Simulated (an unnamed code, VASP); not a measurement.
## Te2Mo in two plane-wave programs

Aim: how closely do two programs agree when they are given the same cell, functional and k mesh? The cell is taken from a series of runs on this material, whose earlier steps may have relaxed, scaled, displaced or heated it; both programs get it as it stands.

Calculated with the unnamed code; plane waves, with VASP 6.6.1 beside it; PBEsol, spin-orbit coupling.

**1. The starting structure**

The cell holds 9 atoms: 3 Mo and 6 Te. Its edges and angles: a = 3.437 Å, b = 3.437 Å, c = 57.100 Å, α = 90.0°, β = 90.0°, γ = 120.0°. Vacuum lies along c.

**2. The unnamed code: single point, PBEsol, spin-orbit coupling**

The unnamed code runs on its fully relativistic PAW (standard-fr) files.

A single point takes one fixed geometry, so differences don't come from the geometry; what else differs is listed under the comparison.

Contents of input.yaml:

```yaml
crystal:
  lattice:
    - [3.4374752561, 0.0, 0.0]
    - [-1.7187376281, 2.9769408967, 0.0]
    - [0.0, 0.0, 57.1]
  atoms:
    - { symbol: Mo, position: [0.3333333333, 0.6666666667, 0.3832689215] }
    - { symbol: Te, position: [0.6666666667, 0.3333333333, 0.4151172609] }
    - { symbol: Te, position: [0.6666666667, 0.3333333333, 0.3514869181] }
    - { symbol: Mo, position: [0.6666666667, 0.3333333333, 0.5] }
    - { symbol: Te, position: [0.3333333333, 0.6666666667, 0.5317733712] }
    - { symbol: Te, position: [0.3333333333, 0.6666666667, 0.4682266288] }
    - { symbol: Mo, position: [0.3333333333, 0.6666666667, 0.6167310785] }
    - { symbol: Te, position: [0.6666666667, 0.3333333333, 0.6485130819] }
    - { symbol: Te, position: [0.6666666667, 0.3333333333, 0.5848827391] }
  periodic: [true, true, false]
kpoints:
  mp_grid: { grid: [6, 6, 1] }
  band_path:
    path:
      - [0.0, 0.0, 0.0]
      - [0.5, 0.0, 0.0]
      - [0.3333333333, 0.3333333333, 0.0]
      - [0.0333333333, 0.0333333333, 0.0]
      - [0.2, 0.2, 0.0]
    npoints: 1
hamiltonian:
  xc: pbesol
scf:
  occupations: { method: fermi_dirac, width: 0.02 }
  n_extra_bands: 14
magnetization:
  noncollinear: true
  spin_orbit: true
output:
  eigenvalues: true
  forces: true
  stress: true
```

The run is started by

```sh
dft run input.yaml --threads 3 --pin off --max-ram 92160MiB --backend cuda --events-out ev --progress --plain --runs-dir out --devices 1 --max-vram 13GiB
```

Numbers of over 12 decimals in the logs are rounded to 6 here.

The log of the run:

```text
scf.n_extra_bands = 14 over 138 filled bands (N_el = 138.0): the run solves 152 bands
GPUs: using 1 of 1 available (devices: 1).
Engine: dft, x86_64-unknown-linux-gnu
Pseudopotentials: kind: paw_fr
Pseudopotential: Mo, paw_fr, valence charge 14, recommended cutoff 420 eV (normal), Mo.paw#standard-fr
Pseudopotential: Te, paw_fr, valence charge 16, recommended cutoff 420 eV (normal), Te.paw#standard-fr
Functional definition: PBEsol
  exchange = pbesol_x
  correlation = pbesol_c
non-collinear run that drives no moment, with spin-orbit: no starting moment large enough to seed its density (crystal.atoms[].spin), no starting occupations that ask for one, no magnetisation constraint and no magnetic field, so the semilocal B_xc is pinned to zero
device memory: the entry about to start is reckoned to put 9.5 GiB on a device that reports 33.0 GiB free (of which the cap on the GPU budget leaves the run 13.0 GiB)
GPU FFT provider: cuFFT
GPU libraries: cuBLAS 13.8.2, cuFFT 12.4.0, cuSOLVER 12.3.4
Crystal: 9 atoms, lattice volume = 584.313 Å³
Basis set: ecut = 420 eV, 11351 PW (Γ), exchange–correlation on 48×48×768 points (8 copies of the dense FFT grid, shifted against one another)
Bands: 152, of which v1, the nominal top of the filled ones, is band 138 counted from 1 (137 counted from 0)
Symmetry: 12 space group operations + 12 with time reversal
Magnetic group: BNS 187.210 (UNI 1440), of the structure as read, at distance tolerance 8.4e-5 Å
k-points: 7 of 36 (time reversal used)
Projection manifold: j_resolved (fully-relativistic pseudo-atomic orbitals)
Non-local potential: Mo, projectors of the file, l = 0: 3, l = 1: 4, l = 2: 4, l = 3: 2
Non-local potential: Te, projectors of the file, l = 0: 2, l = 1: 4, l = 2: 4, l = 3: 4
PAW form: soft (Blöchl's): semilocal exchange-correlation on the pseudo side does not see the compensation charge
PAW frozen core: Mo, regenerated for the run's functional, and the local potential with it (the file was generated under x = pbe(κ = 0.804, μ = 0.219515), c = pbe(β = 0.066725))
PAW frozen core: Te, regenerated for the run's functional, and the local potential with it (the file was generated under x = pbe(κ = 0.804, μ = 0.219515), c = pbe(β = 0.066725))
PAW one-centre angular grid: Mo, 590 points (default); XC on 64 Gauss nodes
PAW one-centre angular grid: Te, 590 points (default); XC on 64 Gauss nodes
Initial density: superposition of atomic densities (neutral atoms: chi_scale 0, normalization atom)
Initial wavefunctions: pseudopotential atomic-orbital guess
GPU buffer pool allocated for 221184 grid points (all kernels)
GPU transforms: local potential and band sums: pruned to the plane-wave sphere, on 24×24×384
Functional: x = pbesol(κ = 0.804, μ = 0.123457), c = pbesol(β = 0.046)
SCF iter   1: F=—  HF=-56125.304554 eV  |F-HF|=—  |Δ(HF+E_count)|=         —  Δρ=3.01e-2  dr2=6.95e0  dr2_m=0.00e0 (ungated)  ethr=3.10e-3  |M|=0.00e0 ∫|m|=0.00e0 μB  |m|>n=0.0e0 m-floor=0.0e0 τ_xc=0.0e0  β_m=0.30  ⟨swp⟩=12.1  Hψ=7286  notcnv=0
preconditioner: auto → Resta (q_TF=auto, 2.145 Å⁻¹)  ε∞=3.7  [insulator: Δε(μ)=0.671 eV  Ē_g=6.815 eV  σ=0.020 eV  W_gap=1.00  n_scr=80 (ndim 8)  ℏωp=11.3 eV  f_vac=0.634  D(μ)=0.00/eV (n_scr^D=0)  ε∞_Penn≈3.7  vacuum switching on, ρ_ref=3.4e-3 e/Å³]
spin=Noncollinear: Resta preconditioning applied to the charge; magnetization (m_x, m_y, m_z) channels mix plain (no charge-response kernel on spin).
SCF iter   2: F=—  HF=-56123.875249 eV  |F-HF|=—  |Δ(HF+E_count)|=    1.43e0  Δρ=1.50e-2  dr2=2.56e0  dr2_m=0.00e0 (ungated)  ethr=3.10e-3  |M|=0.00e0 ∫|m|=0.00e0 μB  |m|>n=0.0e0 m-floor=0.0e0 τ_xc=0.0e0  β_m=0.40  ⟨swp⟩=2.9  Hψ=1952  notcnv=0  defer=42
SCF iter   3: F=—  HF=-56123.327566 eV  |F-HF|=—  |Δ(HF+E_count)|=   5.48e-1  Δρ=9.08e-3  dr2=5.40e-1  dr2_m=0.00e0 (ungated)  ethr=1.86e-3  |M|=0.00e0 ∫|m|=0.00e0 μB  |m|>n=0.0e0 m-floor=0.0e0 τ_xc=0.0e0  β_m=0.55  ⟨swp⟩=3.0  Hψ=1698  notcnv=0  defer=42
SCF iter   4: F=—  HF=-56123.193420 eV  |F-HF|=—  |Δ(HF+E_count)|=   1.34e-1  Δρ=2.59e-3  dr2=3.18e-2  dr2_m=0.00e0 (ungated)  ethr=3.91e-4  |M|=0.00e0 ∫|m|=0.00e0 μB  |m|>n=0.0e0 m-floor=0.0e0 τ_xc=0.0e0  β_m=0.78  ⟨swp⟩=3.0  Hψ=2386  notcnv=0  defer=42
SCF iter   5: F=—  HF=-56123.195184 eV  |F-HF|=—  |Δ(HF+E_count)|=   1.76e-3  Δρ=1.92e-3  dr2=6.84e-2  dr2_m=0.00e0 (ungated)  ethr=2.30e-5  |M|=0.00e0 ∫|m|=0.00e0 μB  |m|>n=0.0e0 m-floor=0.0e0 τ_xc=0.0e0  β_m=0.78  ⟨swp⟩=5.6  Hψ=2717  notcnv=0  defer=42
SCF iter   6: F=—  HF=-56123.187432 eV  |F-HF|=—  |Δ(HF+E_count)|=   7.75e-3  Δρ=8.78e-4  dr2=1.00e-2  dr2_m=0.00e0 (ungated)  ethr=2.30e-5  |M|=0.00e0 ∫|m|=0.00e0 μB  |m|>n=0.0e0 m-floor=0.0e0 τ_xc=0.0e0  β_m=0.66  ⟨swp⟩=4.1  Hψ=1857  notcnv=0  defer=44
[...]
NSCF: frozen V_eff on 5 k-points
SCF converged after 13 iterations
Magnetization: |M| = 0.0000 μB,  M = (+0.0000, +0.0000, +0.0000) μB
Absolute magnetization: 0.0000 μB (∫|m|)
  site 0: m = (+0.0000, +0.0000, +0.0000) μB, |m| = 0.0000 μB  (R = 1.11 Å)
  site 1: m = (+0.0000, +0.0000, +0.0000) μB, |m| = 0.0000 μB  (R = 1.11 Å)
  site 2: m = (+0.0000, +0.0000, +0.0000) μB, |m| = 0.0000 μB  (R = 1.11 Å)
  site 3: m = (+0.0000, +0.0000, +0.0000) μB, |m| = 0.0000 μB  (R = 1.11 Å)
  site 4: m = (+0.0000, +0.0000, +0.0000) μB, |m| = 0.0000 μB  (R = 1.11 Å)
  site 5: m = (+0.0000, +0.0000, +0.0000) μB, |m| = 0.0000 μB  (R = 1.11 Å)
  site 6: m = (+0.0000, +0.0000, +0.0000) μB, |m| = 0.0000 μB  (R = 1.11 Å)
  site 7: m = (+0.0000, +0.0000, +0.0000) μB, |m| = 0.0000 μB  (R = 1.11 Å)
  site 8: m = (+0.0000, +0.0000, +0.0000) μB, |m| = 0.0000 μB  (R = 1.11 Å)
Free energy (F): -56123.186958 eV
Harris-Foulkes:  -56123.186958 eV  (|F-HF|=1.44e-8)
Internal energy: -56123.186958 eV  (E = F + TS)
E sigma→0 (E₀):  -56123.186958 eV
Fermi energy:    -4.232501 eV
--- Per-component energies (eV) ---
  E_band       = -4085.588518
  E_kinetic    = 2426.527566
  E_local      = -1312235.381362  (includes V_loc(G=0)·N_el)
  E_nonlocal   = -1406.382609
  E_hartree    = 655586.606919
  E_xc         = -1295.594611
  E_vxc        = -1320.870464  (∫ρ·V_xc dr)
  E_paw        = -36963.829537  (= ΣΔE_a)
  E_vpaw       = -2722.537255  (= ΣTr[D̂ρ^β])
  E_aug_tail   = -0.000973  (compensation charges beyond the density's cutoff)
  E_ewald      = 637761.966084
  E_core_change = 2.901565  (= ΣΔE_core)
  E_smearing   = -0.000000  (= −TS)
  E_closure    = -0.000000  (closes the sum)
  Σ components = -56123.186958   (vs F -56123.186958, Δ=0.00e0)
--- Forces (eV/Å), atoms counted from 1 ---
  atom   1  Mo     0.00000000    -0.00000000    -0.09021396
  atom   2  Te    -0.00000000     0.00000000    -0.03391218
  atom   3  Te     0.00000000     0.00000000    -0.13131094
  atom   4  Mo     0.00000000     0.00000000     0.00000000
  atom   5  Te     0.00000000    -0.00000000     0.00162995
  atom   6  Te     0.00000000    -0.00000000    -0.00162995
  atom   7  Mo     0.00000000    -0.00000000     0.09021396
  atom   8  Te    -0.00000000     0.00000000     0.13131094
  atom   9  Te    -0.00000000     0.00000000     0.03391218
  max |Σ_I F_I| component: 2.78e-17 eV/Å
--- 2D stress c σ (N/m, compression-positive) ---
        7.403033       0.000000       0.000000
       -0.000000       7.403033       0.000000
        0.000000       0.000000       0.000000
  P = ½ c Tr σ = 7.4030 N/m
--- Band table (eV; the first three rows and the last of 7) ---
  k-point 0: bands = [... 134 lower, -4.5866, -4.5866, -4.5505, -4.5505, -1.9608 (-1.9608°), -1.9608 (-1.9608°), -1.8910 (-1.8910°), -1.8910 (-1.8910°), ... 10 higher]
  k-point 1: bands = [... 134 lower, -5.0794, -5.0794, -4.9390, -4.9390, -2.7972, -2.7972, -2.7235, -2.7235, ... 10 higher]
  k-point 2: bands = [... 134 lower, -5.3260, -5.3260, -5.2502, -5.2502, -3.4935, -3.4935, -3.3054, -3.3054, ... 10 higher]
  k-point 6: bands = [... 134 lower, -5.0261, -4.8283, -4.7486, -4.7074, -3.6903, -3.6786, -3.5586, -3.5582, ... 10 higher]
  ° read free of the cell's end (the report's vacuum.weakly_bound_levels)
```

It took 13 s on 1 × NVIDIA H100 80GB HBM3 (shared by up to 6 runs) with 3 threads of AMD EPYC 7R13 (Zen 3), shared host; peak memory 1.4 GiB.

[end of part 1 of 2]

[Lines on the potential files, build, host, timing and source positions are cut from VASP's logs without a mark.]

[Logs are printed without paths, hosts, clocks, repeated set-up lines and the standing remarks that a program may print on its own settings, such as how far it seeks lower states.]

[Hosts, paths, dates, database ids (printed as entryN), source tags and the programs' standing remarks are cut or masked in the printed files.]

[VASP runs that did not converge can be left out without a line of their own.]
